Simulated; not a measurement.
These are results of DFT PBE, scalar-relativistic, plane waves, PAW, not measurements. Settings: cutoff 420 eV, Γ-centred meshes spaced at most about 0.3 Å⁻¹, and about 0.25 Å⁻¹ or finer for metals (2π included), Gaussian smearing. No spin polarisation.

These are static total energies at zero pressure.

Compare these two cells of Sn2H, each relaxed at this level.

1.

```xyz
6
Lattice="3.3625 0.0000 0.0000 -1.6813 2.9120 0.0000 0.0000 0.0000 12.1278" Properties=species:S:1:pos:R:3 pbc="T T T"
Sn    0.0000    1.9413   10.6884
Sn    1.6813    0.9707    1.4394
Sn    1.6813    0.9707    4.6245
Sn    0.0000    1.9413    7.5033
H     0.0000    1.9413    3.0319
H     1.6813    0.9707    9.0958
```

2.

```xyz
3
Lattice="3.1569 0.0000 0.0000 0.0000 3.1569 0.0000 0.0000 0.0000 6.1439" Properties=species:S:1:pos:R:3 pbc="T T T"
Sn    1.5785    1.5785    1.4932
Sn    1.5785    1.5785    4.6507
H     0.0000    0.0000    0.0000
```

Problem. Which is lower in energy, and by how much?

Solution. Cell 1 is lower, by 101 meV/atom. Cell 1 has the anti-2H molybdenite type, space group P6_3/mmc (No. 194), 19.8 Å³/atom and no gap on its mesh; cell 2 has space group P4/mmm (No. 123), 20.4 Å³/atom and no gap. Counting H atoms around Sn (those within 1.25 times the shortest such distance or 1.15 times the sum of covalent radii; the shortest distance is added where it is long for a bond), cell 1 has Sn 3 from 2.5 Å and cell 2 has Sn 4 from 2.7 Å. The denser one is the lower, and pressure would at first widen the difference. Even the lower one lies +0.39 eV/atom against the reference forms of the elements (uncorrected), so neither is stable at this level. In cell 1, around Sn lie 3 H at 2.51 Å; around H lie 6 Sn at 2.51 Å. In cell 2, around Sn lie 4 H at 2.69 Å and 6 Sn at 2.99–3.16 Å; H is surrounded by 8 Sn at 2.69 Å and 4 H at 3.16 Å. Both come from invented guesses. The lowest form computed isn't among them: it has space group P1 (No. 1), 23.5 Å³/atom and lies 152 meV/atom below the best shown.

With hydrogen, zero-point motion can shift such differences by 10 meV/atom or more. Cells relaxed within their symmetry can be saddle points. Some structure types and database cells were kept out of the candidates from the start, so a known form may be missing.
